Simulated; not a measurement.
Method: DFT PBE, scalar-relativistic, plane waves, PAW. All cells share a 420 eV cutoff and Γ-centred k meshes spaced at most about 0.3 Å⁻¹ (about 0.25 or finer for metals, 2π included). Collinear spin in cells that started with moments and kept them past the coarse steps, no spin elsewhere.

These are static total energies at zero pressure. All come from trial cells, and lower structures may exist.

Question: Which of these relaxed structures of Ti3NO2 is the lowest in energy?
A.

```
CELL_PARAMETERS angstrom
2.85734 0.00000 0.00000
-1.42867 2.47453 0.00000
0.00000 0.00000 8.32370
ATOMIC_POSITIONS crystal
Ti 0.66667 0.33333 0.84064
Ti 0.66667 0.33333 0.15936
Ti 0.66667 0.33333 0.50000
N 0.00000 0.00000 0.00000
O 0.00000 0.00000 0.33371
O 0.00000 0.00000 0.66629
```

B.

```
CELL_PARAMETERS angstrom
5.22883 0.00000 0.00000
0.00000 2.96799 0.00000
-0.18281 0.00000 7.59903
ATOMIC_POSITIONS crystal
Ti 0.08357 0.75000 0.34890
Ti 0.57285 0.25000 0.35338
Ti 0.21300 0.25000 0.00684
Ti 0.78700 0.75000 0.99316
Ti 0.91643 0.25000 0.65110
Ti 0.42715 0.75000 0.64662
N 0.24569 0.25000 0.50325
N 0.75431 0.75000 0.49675
O 0.89324 0.25000 0.17948
O 0.42261 0.75000 0.15940
O 0.10676 0.75000 0.82052
O 0.57739 0.25000 0.84060
```

C.

```
CELL_PARAMETERS angstrom
4.94885 0.00000 0.00000
-2.47442 4.28583 0.00000
0.00000 0.00000 2.76887
ATOMIC_POSITIONS crystal
Ti 0.00000 0.67359 0.00000
Ti 0.67359 0.00000 0.00000
Ti 0.32641 0.32641 0.00000
N 0.00000 0.00000 0.50000
O 0.66667 0.33333 0.50000
O 0.33333 0.66667 0.50000
```

D.

```
CELL_PARAMETERS angstrom
2.97355 0.00000 0.00000
-1.48677 2.57517 0.00000
0.00000 0.00000 7.68994
ATOMIC_POSITIONS crystal
Ti 0.66667 0.33333 0.85148
Ti 0.00000 0.00000 0.50000
Ti 0.33333 0.66667 0.14852
N 0.00000 0.00000 0.00000
O 0.33333 0.66667 0.67349
O 0.66667 0.33333 0.32651
```

Answer: B. It has N and O ordered on rock salt sites, space group P2_1/m (No. 11); the next, D, with N and O ordered on rock salt sites, space group P-3m1 (No. 164), lies 25 meV/atom higher. Counting N or O atoms around Ti (for each partner element, those within 1.25 times its shortest distance or 1.15 times the sum of covalent radii, where it is the nearest in units of that sum or under 1.3), the lowest and the next both have Ti 6.

The k mesh leaves some 4 meV/atom of noise in the energy of each metallic cell. In P-3m1, P-62m an odd number of electrons in the primitive cell allows no gap without spin; a larger cell or a magnetic state could open one. Cells relaxed within their symmetry can be saddle points. The P2_1/m cell of Ti3NO2 came from shaking the P-3m1 one. Some types were kept out of the candidates beforehand, so the set may lack a known form.

Cost: 4 of the runs behind this (PBE cell relaxation; inputs of 6 to 12 atoms) took 34 s to 3.6 min of wall time each, on one thread of Intel Xeon 6975P-C (Granite Rapids). Launch command: `dft run input.yaml --threads 1 --pin off --max-ram 2560MiB --backend cpu --events-out ev --progress --plain --runs-dir out`. The hosts were shared, and the program was a development build.
